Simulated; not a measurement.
Theory: DFT PBE, scalar-relativistic, plane waves, PAW. Settings: cutoff 420 eV, Γ-centred meshes spaced at most about 0.3 Å⁻¹ (2π included), Gaussian smearing. No spin polarisation.

These are static total energies at zero pressure.

Two forms of Y₅AlN₆ were relaxed alike.

A.

```cif
data_structure
_symmetry_space_group_name_H-M 'Pmmm'
_symmetry_Int_Tables_number 47
_cell_length_a 3.3778
_cell_length_b 4.8600
_cell_length_c 10.1340
_cell_angle_alpha 90.000
_cell_angle_beta 90.000
_cell_angle_gamma 90.000
_cell_volume 166.36
loop_
_atom_site_label
_atom_site_type_symbol
_atom_site_symmetry_multiplicity
_atom_site_Wyckoff_symbol
_atom_site_fract_x
_atom_site_fract_y
_atom_site_fract_z
_atom_site_occupancy
Y1 Y 2 q 0.00000 0.00000 0.84195 1
Y2 Y 2 t 0.50000 0.50000 0.32572 1
Y3 Y 1 c 0.00000 0.00000 0.50000 1
Al1 Al 1 f 0.50000 0.50000 0.00000 1
N1 N 2 r 0.00000 0.50000 0.85305 1
N2 N 1 b 0.50000 0.00000 0.00000 1
N3 N 2 s 0.50000 0.00000 0.33024 1
N4 N 1 g 0.00000 0.50000 0.50000 1
```

B.

```cif
data_structure
_symmetry_space_group_name_H-M 'P4/mmm'
_symmetry_Int_Tables_number 123
_cell_length_a 3.4320
_cell_length_b 3.4320
_cell_length_c 14.2544
_cell_angle_alpha 90.000
_cell_angle_beta 90.000
_cell_angle_gamma 90.000
_cell_volume 167.90
loop_
_atom_site_label
_atom_site_type_symbol
_atom_site_symmetry_multiplicity
_atom_site_Wyckoff_symbol
_atom_site_fract_x
_atom_site_fract_y
_atom_site_fract_z
_atom_site_occupancy
Y1 Y 2 g 0.00000 0.00000 0.82715 1
Y2 Y 1 c 0.50000 0.50000 0.00000 1
Y3 Y 2 h 0.50000 0.50000 0.34724 1
Al1 Al 1 b 0.00000 0.00000 0.50000 1
N1 N 1 a 0.00000 0.00000 0.00000 1
N2 N 2 h 0.50000 0.50000 0.17141 1
N3 N 2 g 0.00000 0.00000 0.35308 1
N4 N 1 d 0.50000 0.50000 0.50000 1
```

**Question.** Which placement of the atoms is lower in energy, and by how much?

**Answer.** They are level within the accuracy (2 meV/atom apart, with B the lower in these runs). The two share one framework of sites and differ in which element sits where. A has Y and Al ordered on rock salt sites, space group Pmmm (No. 47), 13.9 Å³/atom and a gap of 0.32 eV on its mesh; B has Y and Al ordered on rock salt sites, space group P4/mmm (No. 123), 14.0 Å³/atom and a gap of 0.21 eV. Counting N atoms around Al and Y (those within 1.25 times the shortest such distance or 1.15 times the sum of covalent radii; a plus sign parts nearer from farther groups; a slash parts the counts of unlike sites), A has Y 6, Al 6 and B has Y 1+5/6, Al 2+4. In A, Y on a site of symmetry mm2 has 6 N at 2.33–2.43 Å, 8 Y at 3.20–3.47 Å and 4 Al at 3.36 Å; Al has 4 N at 2.25 Å, 2 N at 2.43 Å, 10 Y at 3.30–3.36 Å and 2 Al at 3.38 Å; N on a site of symmetry mm2 has 2 Al at 2.25 Å and 4 Y at 2.43–2.48 Å; 5 more sites not described. In B, Y on a site of symmetry 4mm has 6 N at 2.43–2.57 Å; around Al lie 2 N at 2.09 Å, 4 N at 2.43 Å and 8 Y at 3.26 Å; N on a site of symmetry 4/mmm is surrounded by 6 Y at 2.43–2.46 Å; 5 more sites not described. Both come from invented guesses.

Kohn–Sham gaps at this level usually fall short of measured ones. Cells relaxed within their symmetry can be saddle points.
